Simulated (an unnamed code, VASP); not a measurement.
# Si31C31N (N_C-V_Si) in two plane-wave programs

Aim: how closely do two programs agree when they are given the same cell, functional and k mesh? The cell is taken from a series of runs on this material, whose earlier steps may have relaxed, scaled, displaced or heated it; both programs get it as it stands.

Calculated with the unnamed code; plane waves, with VASP 6.6.1 beside it; HSE06.

## (1) Set-up

The cell holds 63 atoms: 31 Si, 31 C and 1 N. Its edges and angles: a = 8.714 Å, b = 8.714 Å, c = 8.714 Å, α = 90.0°, β = 90.0°, γ = 90.0°. It derives from SiC (SiC (F-43m)). Nearest the centre at fractional (0.438, 0.438, 0.438): N63 at 1.16 Å, Si8 at 2.35 Å, Si11 at 2.35 Å, Si18 at 2.36 Å, C45 at 2.59 Å, C52 at 2.61 Å, C55 at 2.61 Å, C37 at 3.19 Å. The cell carries charge −1.

## (2) the unnamed code: single point, HSE06

The unnamed code runs on its default PAW (the set named soft_2) files.

With cell and atoms fixed, the geometry can't cause a difference; cores, projectors, grids and the points listed under the comparison can.

input.yaml reads:

```yaml
crystal:
  lattice:
    - [8.7137064, 0.0, 0.0]
    - [0.0, 0.0, -8.7137064]
    - [0.0, 8.7137064, 0.0]
  atoms:
    - { symbol: Si, position: [-0.00028102996, 0.00029244611, 3.859236e-05] }
    - { symbol: Si, position: [-0.00051020762, 0.24904076294, 0.24878644308] }
    - { symbol: Si, position: [0.24990370635, 0.00017563595, 0.24863760205] }
    - { symbol: Si, position: [0.24990364128, 0.24889191164, -7.664573e-05] }
    - { symbol: C, position: [0.12485231847, 0.12467683905, 0.37398269812] }
    - { symbol: C, position: [0.12485225352, 0.37423823571, 0.12442381116] }
    - { symbol: C, position: [0.37451382238, 0.12459531716, 0.12434246615] }
    - { symbol: "N", position: [0.36052543937, 0.36094005745, 0.36068651961] }
    - { symbol: Si, position: [0.00038482859, 0.00057703398, 0.49977808145] }
    - { symbol: Si, position: [0.00042297612, 0.24906752142, 0.74819525381] }
    - { symbol: Si, position: [0.25017279211, 0.00101948487, 0.74820122234] }
    - { symbol: Si, position: [0.25150537005, 0.25081208822, 0.49606135463] }
    - { symbol: C, position: [0.12509368882, 0.12485222388, 0.87409285647] }
    - { symbol: C, position: [0.12703218392, 0.37487112432, 0.62221534475] }
    - { symbol: C, position: [0.37506865829, 0.12708805789, 0.62218142383] }
    - { symbol: C, position: [0.37463474163, 0.37469301615, 0.87479302526] }
    - { symbol: Si, position: [0.00038540567, 0.50003410985, 0.00032209234] }
    - { symbol: Si, position: [0.00042252688, 0.7484487467, 0.24881366239] }
    - { symbol: Si, position: [0.25150484923, 0.49631625939, 0.25055996823] }
    - { symbol: Si, position: [0.25017372967, 0.74845477665, 0.00076687584] }
    - { symbol: C, position: [0.12703156152, 0.62246902897, 0.37461821692] }
    - { symbol: C, position: [0.12509323235, 0.87434617355, 0.12459759068] }
    - { symbol: C, position: [0.37506932771, 0.62243455411, 0.12683473892] }
    - { symbol: C, position: [0.37463445187, 0.87504669035, 0.37443879151] }
    - { symbol: Si, position: [-0.00033999101, 0.50026137963, 0.50000924909] }
    - { symbol: Si, position: [0.00057325172, 0.75008644513, 0.74983200506] }
    - { symbol: Si, position: [0.24924038856, 0.49859302135, 0.75056964985] }
    - { symbol: Si, position: [0.24923857448, 0.75082480903, 0.49833949077] }
    - { symbol: C, position: [0.12437249804, 0.62457621453, 0.8757306222] }
    - { symbol: C, position: [0.12437041709, 0.87598598363, 0.62432064672] }
    - { symbol: C, position: [0.36014772562, 0.64088973262, 0.6406346855] }
    - { symbol: C, position: [0.37447024007, 0.87571643305, 0.87546281939] }
    - { symbol: Si, position: [0.49945240041, 0.00059130206, 0.00033668799] }
    - { symbol: Si, position: [0.49553280648, 0.25091573765, 0.25066351204] }
    - { symbol: Si, position: [0.74946023124, 0.0011202266, 0.24894772145] }
    - { symbol: Si, position: [0.74946040194, 0.24920295528, 0.0008671004] }
    - { symbol: C, position: [0.62247430105, 0.12708035478, 0.37472859937] }
    - { symbol: C, position: [0.62247347198, 0.3749817895, 0.12682681336] }
    - { symbol: C, position: [0.87456687607, 0.12492136899, 0.12466686923] }
    - { symbol: C, position: [0.87491516551, 0.37475424625, 0.37450067984] }
    - { symbol: Si, position: [0.49954194359, 0.00026828147, 0.50009451638] }
    - { symbol: Si, position: [0.49815633797, 0.24819337161, 0.75113358561] }
    - { symbol: Si, position: [0.75121232735, 0.00111024266, 0.7499499737] }
    - { symbol: Si, position: [0.75182057906, 0.24827056252, 0.49866526994] }
    - { symbol: C, position: [0.62485767355, 0.12395346047, 0.87596333952] }
    - { symbol: C, position: [0.6418584272, 0.35914761195, 0.64195220478] }
    - { symbol: C, position: [0.87641254998, 0.12386171064, 0.62425698155] }
    - { symbol: C, position: [0.87614224297, 0.37422907665, 0.87564487323] }
    - { symbol: Si, position: [0.49954226756, 0.50034744569, 1.528549e-05] }
    - { symbol: Si, position: [0.49815665554, 0.75138699462, 0.24793980675] }
    - { symbol: Si, position: [0.75181846049, 0.49891881849, 0.24801840813] }
    - { symbol: Si, position: [0.75121250551, 0.75020416908, 0.00085705351] }
    - { symbol: C, position: [0.64185696734, 0.64220523716, 0.35889555028] }
    - { symbol: C, position: [0.62485665742, 0.87621697539, 0.12369909491] }
    - { symbol: C, position: [0.87641171241, 0.62451082347, 0.1236086157] }
    - { symbol: C, position: [0.87614262698, 0.87589926391, 0.37397424083] }
    - { symbol: Si, position: [0.50279633151, 0.75131128301, 0.75105724487] }
    - { symbol: Si, position: [0.75232992678, 0.50317351724, 0.75150458721] }
    - { symbol: Si, position: [0.752331073, 0.75175809696, 0.50291806427] }
    - { symbol: C, position: [0.62569271385, 0.62568314035, 0.87588182081] }
    - { symbol: C, position: [0.62569326459, 0.8761348756, 0.62542868416] }
    - { symbol: C, position: [0.87610920745, 0.62545163142, 0.62519761003] }
    - { symbol: C, position: [0.87539632917, 0.8750636264, 0.8748096834] }
  host:
    repeats: [2, 2, 2]
    atoms:
      - { symbol: Si, position: [0.0, 0.0, 0.0] }
      - { symbol: Si, position: [0.0, 0.5, 0.5] }
      # ... 6 more atoms of the perfect host
total_charge: -1
basis:
  ecutwfc: 420
  xc_grid: 2
hamiltonian:
  xc: hse06
kpoints:
  mp_grid: { grid: [1, 1, 1] }
magnetization:
  spin_polarized: true
  initial_magnetization: 2
  spin_locking: { lock_magnetization: hard }
scf:
  occupations: { method: fermi_dirac, width: 0.01 }
  max_iter: 80
  n_extra_bands: 16
  lower_state_search: "off"
output:
  forces: true
checkpoint:
  read: "../exc.ground.qm1_M2.run"
  write: "../exc0_qm1_M2.ground.l1.25.run"
  compress: false
  write_wavefunctions: false
  write_every: 100000
```

The run is started by

```sh
$ dft run input.yaml --threads 4 --pin off --max-ram 11304MiB --backend cpu --events-out ev --progress --plain --runs-dir out
```

The log of the run:

```text
Warning: the atoms were moved onto the symmetric positions of the space group found under crystal.symmetry.tolerance 1.0e-5 (fractional; no operation is sought that the atoms, as they stand in a round, miss by more than twice it, and no atom is moved by as much as it), and the run uses the moved positions. Before a round's move an operation carried an atom to 2.75e-5 Å from where it should land, the largest such dist [...]
[...]
Free energy (F): -27887.592976 eV
Frozen-core exchange: fock
Harris-Foulkes:  -27887.592976 eV  (|F-HF|=4.87e-10)
Internal energy: -27887.592976 eV  (E = F + TS)
E sigma→0 (E₀):  -27887.592976 eV
Fermi energy:    10.297573 (↑ 10.071319, ↓ 10.303466) eV
--- Per-component energies (eV) ---
  E_band       = 529.838184
  E_kinetic    = 4368.260830
  E_local      = -3690.484311  (includes V_loc(G=0)·N_el)
  E_nonlocal   = 1613.609507
  E_hartree    = 1164.931555
  E_xc         = -2712.562453
  E_vxc        = -2808.454970  (∫ρ·V_xc dr)
  E_exx        = -487.135272  (= α·E_x^exact, valence–valence)
  E_paw        = -19258.072529  (= ΣΔE_a)
  E_vpaw       = -308.685930  (= ΣTr[D̂ρ^β])
  E_aug_tail   = 0.000448  (compensation charges beyond the density's cutoff)
  E_ewald      = -8883.752219
  E_core_change = -2.388519  (= ΣΔE_core)
  E_smearing   = -0.000000  (= −TS)
  E_closure    = -0.000013  (closes the sum)
  E_deformation_potential = -17.687375  (in the stress; not in F)
  Σ components = -27887.592976   (vs F -27887.592976, Δ=0.00e0)
--- Forces (eV/Å), atoms counted from 1 ---
  atom   1  Si     0.14224767    -0.16128430     0.16128430
  atom   2  Si     0.21740854     0.26382003    -0.26382003
  atom   3  Si    -0.02979116     0.26960749     0.07520426
  atom   4  Si    -0.02979116    -0.07520426    -0.26960749
  atom   5  C     -0.03942294     0.06317086     0.03015267
  atom   6  C     -0.03942294    -0.03015267    -0.06317086
  atom   7  C      0.06105351    -0.02164409     0.02164409
  atom   8  N     -0.29285985    -0.43374261     0.43374261
  atom   9  Si     0.10913490    -0.23242019     0.15854094
  atom  10  Si    -0.03573850     0.08994111    -0.28096782
  atom  11  Si    -0.01692400     0.08515503     0.34567522
  atom  12  Si     0.22903007    -0.54758894    -0.51329749
  atom  13  C     -0.02399224     0.04433373     0.01888818
  atom  14  C     -0.15072097     0.08469058     0.16320011
  atom  15  C     -0.15579120     0.10942873     0.13553414
  atom  16  C     -0.16517771     0.24827483     0.21626359
  atom  17  Si     0.10913490    -0.15854094     0.23242019
  atom  18  Si    -0.03573850     0.28096782    -0.08994111
  atom  19  Si     0.22903007     0.51329749     0.54758894
  atom  20  Si    -0.01692400    -0.34567522    -0.08515503
  atom  21  C     -0.15072097    -0.16320011    -0.08469058
  atom  22  C     -0.02399224    -0.01888818    -0.04433373
  atom  23  C     -0.15579120    -0.13553414    -0.10942873
  atom  24  C     -0.16517771    -0.21626359    -0.24827483
[...]
atom  56  C      0.28459397     0.18793570    -0.30315892
  atom  57  Si    -0.80676860    -0.42541283     0.42541283
  atom  58  Si    -0.64442092    -0.39555967     0.98427120
  atom  59  Si    -0.64442092    -0.98427120     0.39555967
  atom  60  C      0.19964200     0.17619539    -0.15708611
  atom  61  C      0.19964200     0.15708611    -0.17619539
  atom  62  C      0.15363842     0.19825574    -0.19825574
  atom  63  C      0.04537484     0.06053949    -0.06053949
  max |Σ_I F_I| component: 8.69e-7 eV/Å
--- Band table (eV) ---
  k-point 0 ↑: bands = ["-8.8299", "-8.0438", "-6.8083", "-6.7830", "-6.7186", "-6.6999", "-6.5531", "-6.1676", "-5.3232", "-5.2987", "-5.2397", "-5.2235", "-5.1992", "-5.1963", "-5.1781", "-5.1751", "-5.0817", "-5.0521", "-4.8613", "-4.7581", "-4.5577", "-4.5037", "-4.1167", "-3.1317", "-3.1000", "-3.0398", "-2.9565", "-2.8727", "-2.8330", "-2.8015", "-2.5043", "-2.4938", "-0.8018", "-0.7892", "-0.7498", "-0.7112",  [...]
  k-point 0 ↓: bands = ["-8.8184", "-8.0203", "-6.7828", "-6.7658", "-6.6692", "-6.6553", "-6.5240", "-6.1486", "-5.2949", "-5.2864", "-5.2086", "-5.2072", "-5.1735", "-5.1691", "-5.1345", "-5.1298", "-5.0438", "-4.9838", "-4.8310", "-4.7377", "-4.4460", "-4.3893", "-3.9585", "-3.0759", "-3.0121", "-2.9651", "-2.8370", "-2.8178", "-2.7807", "-2.7122", "-2.1150", "-2.0966", "-0.7666", "-0.7600", "-0.7254", "-0.6831",  [...]
  guard bands above this table: 15 of the run's 144 bands. The solve was not asked for them (output.publish_guard_bands: true or output.eigenvalues: true publishes all)
```

Run time: 1.7 min. Hardware: 4 threads of Arm Neoverse V2, shared host; peak memory 1.7 GiB.

## (3) VASP: single point, HSE06

The same cell, functional, mesh and smearing now go to VASP, with its own data sets.

Lines of VASP's logs that name or quote its potential files are left out.

The run reads the wave functions of an earlier VASP run, which isn't shown here.

INCAR reads:

```
SYSTEM = Si31C31N
PREC = Accurate
ENCUT = 520
EDIFF = 1E-06
NELM = 100
ISMEAR = -1
SIGMA = 0.01
LREAL = Auto
ALGO = Normal
LHFCALC = .TRUE.
AEXX = 0.25
GGA = PE
HFSCREEN = 0.208
LASPH = .TRUE.
NELECT = 254
NBANDS = 171
ISPIN = 2
MAGMOM = 0 -0 -0 -0 0 -0 -0 0 0 -0 0 -0 0 -0 -0 -0 0 0 -0 -0 0 -0 -0 -0 0 -0 -0 -0 -0 -0 -0 0 0 0 0 0 0 0 0 0 0 0 0.03 0.03 0.31 0.01 0 0 0 0 0.03 0.33 0.03 0.02 0.33 0.03 0.03 0.02 0 0 0 -0 0
PRECFOCK = Fast
LORBIT = 11
LWAVE = .FALSE.
LCHARG = .FALSE.
ISIF = 2
NUPDOWN = 2
```

POSCAR reads:

```
Si31C31N
1.0
    8.7137064000      0.0000000000      0.0000000000
    0.0000000000      0.0000000000     -8.7137064000
    0.0000000000      8.7137064000      0.0000000000
Si C N
31 31 1
Direct
    0.9997189700      0.0002924461      0.0000385924
    0.9994897924      0.2490407629      0.2487864431
    0.2499037064      0.0001756359      0.2486376021
    0.2499036413      0.2488919116      0.9999233543
    0.0003848286      0.0005770340      0.4997780814
    0.0004229761      0.2490675214      0.7481952538
    0.2501727921      0.0010194849      0.7482012223
    0.2515053700      0.2508120882      0.4960613546
    0.0003854057      0.5000341099      0.0003220923
    0.0004225269      0.7484487467      0.2488136624
    0.2515048492      0.4963162594      0.2505599682
    0.2501737297      0.7484547767      0.0007668758
    0.9996600090      0.5002613796      0.5000092491
    0.0005732517      0.7500864451      0.7498320051
    0.2492403886      0.4985930214      0.7505696499
    0.2492385745      0.7508248090      0.4983394908
    0.4994524004      0.0005913021      0.0003366880
    0.4955328065      0.2509157377      0.2506635120
    0.7494602312      0.0011202266      0.2489477214
    0.7494604019      0.2492029553      0.0008671004
    0.4995419436      0.0002682815      0.5000945164
    0.4981563380      0.2481933716      0.7511335856
    0.7512123273      0.0011102427      0.7499499737
    0.7518205791      0.2482705625      0.4986652699
    0.4995422676      0.5003474457      0.0000152855
    0.4981566555      0.7513869946      0.2479398067
    0.7518184605      0.4989188185      0.2480184081
    0.7512125055      0.7502041691      0.0008570535
    0.5027963315      0.7513112830      0.7510572449
    0.7523299268      0.5031735172      0.7515045872
    0.7523310730      0.7517580970      0.5029180643
    0.1248523185      0.1246768391      0.3739826981
    0.1248522535      0.3742382357      0.1244238112
    0.3745138224      0.1245953172      0.1243424661
    0.1250936888      0.1248522239      0.8740928565
    0.1270321839      0.3748711243      0.6222153448
    0.3750686583      0.1270880579      0.6221814238
    0.3746347416      0.3746930162      0.8747930253
    0.1270315615      0.6224690290      0.3746182169
    0.1250932323      0.8743461736      0.1245975907
    0.3750693277      0.6224345541      0.1268347389
    0.3746344519      0.8750466904      0.3744387915
    0.1243724980      0.6245762145      0.8757306222
    0.1243704171      0.8759859836      0.6243206467
    0.3601477256      0.6408897326      0.6406346855
    0.3744702401      0.8757164331      0.8754628194
    0.6224743011      0.1270803548      0.3747285994
    0.6224734720      0.3749817895      0.1268268134
    0.8745668761      0.1249213690      0.1246668692
    0.8749151655      0.3747542462      0.3745006798
    0.6248576735      0.1239534605      0.8759633395
    0.6418584272      0.3591476120      0.6419522048
    0.8764125500      0.1238617106      0.6242569816
    0.8761422430      0.3742290766      0.8756448732
    0.6418569673      0.6422052372      0.3588955503
    0.6248566574      0.8762169754      0.1236990949
    0.8764117124      0.6245108235      0.1236086157
    0.8761426270      0.8758992639      0.3739742408
    0.6256927139      0.6256831404      0.8758818208
    0.6256932646      0.8761348756      0.6254286842
    0.8761092074      0.6254516314      0.6251976100
    0.8753963292      0.8750636264      0.8748096834
    0.3605254394      0.3609400574      0.3606865196
```

KPOINTS reads:

```
Automatic mesh
0
Gamma
1 1 1
0 0 0
```

PAW data sets: Si, C and N (PBE family, release 64).

The run is started by

```sh
$ export OMP_NUM_THREADS=3
$ mpirun -np 1 vasp_gam
```

The log of the run:

```text
[banner, memory and clock lines left out]
running    1 mpi-ranks, on    1 nodes
[...]
Offloading initialized ...    1 GPUs detected
[...]
LDA part: xc-table for (Slater+PW92), standard interpolation
 found WAVECAR, reading the header
 POSCAR, INCAR and KPOINTS ok, starting setup
[...]
reading WAVECAR
 the WAVECAR file was read successfully
 initial charge from wavefunction
 entering main loop
       N       E                     dE             d eps       ncg     rms          rms(c)
DAV:   1    -0.534761386688E+03   -0.53476E+03   -0.95837E+00   696   0.747E+00    0.149E+01
DAV:   2    -0.534836009137E+03   -0.74622E-01   -0.32932E-01   744   0.128E+00    0.107E+01
DAV:   3    -0.534820778747E+03    0.15230E-01   -0.14936E-02   754   0.299E-01    0.634E+00
DAV:   4    -0.534815053825E+03    0.57249E-02   -0.59491E-03   770   0.166E-01    0.365E+00
[...]
DAV:   9    -0.534812418583E+03    0.18216E-04   -0.14628E-05   770   0.988E-03    0.220E-01
DAV:  10    -0.534812414912E+03    0.36710E-05   -0.53207E-06   704   0.537E-03    0.126E-01
DAV:  11    -0.534812414530E+03    0.38193E-06   -0.83574E-07   402   0.270E-03
   1 F= -.53481241E+03 E0= -.53481241E+03  d E =-.993213E-12  mag=     2.0000
```

From OUTCAR (step 3):

```text
  FREE ENERGIE OF THE ION-ELECTRON SYSTEM (eV)
  ---------------------------------------------------
  free  energy   TOTEN  =      -534.8124145303 eV

  energy  without entropy=     -534.8124145303  energy(sigma->0) =     -534.81241453

 magnetization (x)
# of ion       s       p       d       tot
------------------------------------------
    1       -0.000  -0.000   0.000  -0.000
    2       -0.000  -0.000   0.000  -0.000
    3       -0.000  -0.000   0.000  -0.000
    4       -0.000  -0.000   0.000  -0.000
    5       -0.001   0.007   0.000   0.007
    6       -0.000  -0.001   0.000  -0.001
    7       -0.000  -0.001   0.000  -0.001
    8       -0.000   0.000   0.000  -0.000
    9       -0.001   0.007   0.000   0.007
   10       -0.000  -0.001   0.000  -0.001
   11       -0.000   0.000   0.000  -0.000
   12       -0.000  -0.001   0.000  -0.001
   13       -0.000   0.000   0.000  -0.000
[...]
--------------------------------------------------
tot          0.052   0.990   0.000   1.041
```

The run ends at a pressure of 1.22 GPa, with forces up to 1.2 eV/Å.

## (4) Comparison

Known differences besides the potentials themselves: exact exchange at q = 0 is treated differently, which shows on coarse meshes; VASP keeps PBE cores, the unnamed code makes them for the functional; the cutoff is 420 eV in the unnamed code and 520 eV in VASP (PREC = Accurate, projectors in real space); VASP takes a coarser grid for exact exchange (PRECFOCK = Fast); site moments are counted in spheres of each program's own size. Total energies have different zeros and are not compared.

Both answers:

```
                             quantity  unnamed  VASP  difference
total moment, fixed by the input (μB)    2.00  2.00        0.00
                   moment on C52 (μB)    0.33  0.30       +0.02
                   moment on C55 (μB)    0.33  0.30       +0.02
                   moment on C45 (μB)    0.31  0.29       +0.02
```

Forces on 10 of the 63 atoms, those with the largest forces and the largest differences (eV/Å; atoms numbered as in POSCAR):

| atom | unnamed code x, y, z | VASP x, y, z |
| --- | --- | --- |
| Si22 | 0.753, -0.472, -0.824 | 0.755, -0.473, -0.824 |
| Si24 | -0.700, 0.496, -0.794 | -0.701, 0.499, -0.794 |
| Si26 | 0.753, 0.824, 0.472 | 0.755, 0.824, 0.473 |
| Si27 | -0.700, 0.794, -0.496 | -0.701, 0.794, -0.499 |
| Si29 | -0.807, -0.425, 0.425 | -0.808, -0.425, 0.425 |
| Si30 | -0.644, -0.396, 0.984 | -0.645, -0.396, 0.987 |
| Si31 | -0.644, -0.984, 0.396 | -0.645, -0.987, 0.396 |
| C42 | -0.165, -0.216, -0.248 | -0.172, -0.222, -0.238 |
| C50 | 0.239, -0.201, 0.201 | 0.228, -0.207, 0.207 |
| N63 | -0.293, -0.434, 0.434 | -0.302, -0.442, 0.442 |

The forces differ by 4.2 meV/Å r.m.s., which is 1.3 % of the r.m.s. force of 0.309 eV/Å (both taken over all components). The cell carries a charge of -1 e against a uniform background, so its pressure also hangs on how the neutralising background is counted, and in a defect's cell a gap may be the spacing between its levels.

## (5) Results

| Item | Value |
| --- | --- |
| r.m.s. force difference (single point, HSE06) | 1.3 % of the r.m.s. force |

What this shows: The r.m.s. force difference is 1.3 % of the r.m.s. force (single point, HSE06), within the 3 % picked in this series as the mark of a large difference. Such differences can come from data sets, numerical settings and the points named under the comparisons, not from the functional's error against experiment.

[Lines on the potential files, build, host, timing and source positions are cut from VASP's logs without a mark.]

[Logs are printed without paths, hosts, clocks, repeated set-up lines and the standing remarks that a program may print on its own settings, such as how far it seeks lower states.]

[Hosts, paths, dates, database ids (printed as entryN), source tags and the programs' standing remarks are cut or masked in the printed files.]

[VASP runs that did not converge can be left out without a line of their own.]
